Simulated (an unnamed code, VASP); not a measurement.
One calculation of BN, two programs

```
CELL_PARAMETERS angstrom
2.55000 0.00000 0.00000
-1.27500 2.20836 0.00000
0.00000 0.00000 4.21000
ATOMIC_POSITIONS crystal
B 0.33333 0.66667 0.00000
B 0.66667 0.33333 0.50000
N 0.33333 0.66667 0.50000
N 0.66667 0.33333 0.00000
```

The cell was built by a generator and isn't the measured one.

Alike in both runs: task relaxation of cell and atoms; functional r2SCAN; k mesh 9 × 9 × 6; occupations gaussian, width 0.1 eV; no spin polarisation.

```csv
,VASP,unnamed code
version,VASP 6.6.1,unnamed code
potentials or method,"VASP PAW PBE potentials, release 64 (B, N)","scalar-relativistic, plane waves, PAW"
plane-wave cutoff (eV),600,600
valence electrons in the cell,16,16
```

|  | VASP | unnamed code | unnamed code less VASP |
| --- | --- | --- | --- |
| gap on the k mesh at the Fermi level, each at its own relaxed structure (eV) | 4.83 | 5.02 | +0.189 |
| relaxed volume (Å³/atom) | 7.83 | 9.30 | +1.467 |
| relaxed cell length with the largest relative difference (Å) | 5.778 | 6.872 | +1.0945 |
| energy change over the relaxation (meV/atom) | -469 | -544 | -74.5 |

One of these differences is far larger than is usual between the two programs; its cause wasn't traced.

Caveats: the volume moved by over 15 % (VASP); the PAW data sets were made with another functional, which shifts forces and pressure a little (VASP); an odd mesh through Γ misses points on the zone boundary, where band edges often lie; the relaxation stopped at a loose force limit of 0.05 eV/Å, so its end isn't a converged minimum. r2SCAN opens gaps a little over a GGA but as a rule still falls short of measured ones.

Cost of the runs:

- unnamed code: 9.2 s of wall time on 4 threads of an Intel Xeon 6975P-C (Granite Rapids), started by `dft run input.yaml --threads 4 --pin off --max-ram 10240MiB --backend cpu --events-out ev --progress --plain --runs-dir out`.

Each run was timed once on a host shared with other jobs, which can slow it. The unnamed code's time covers its whole relaxation, of 17 steps. The unnamed code was a development build. These times show the scale of the cost.
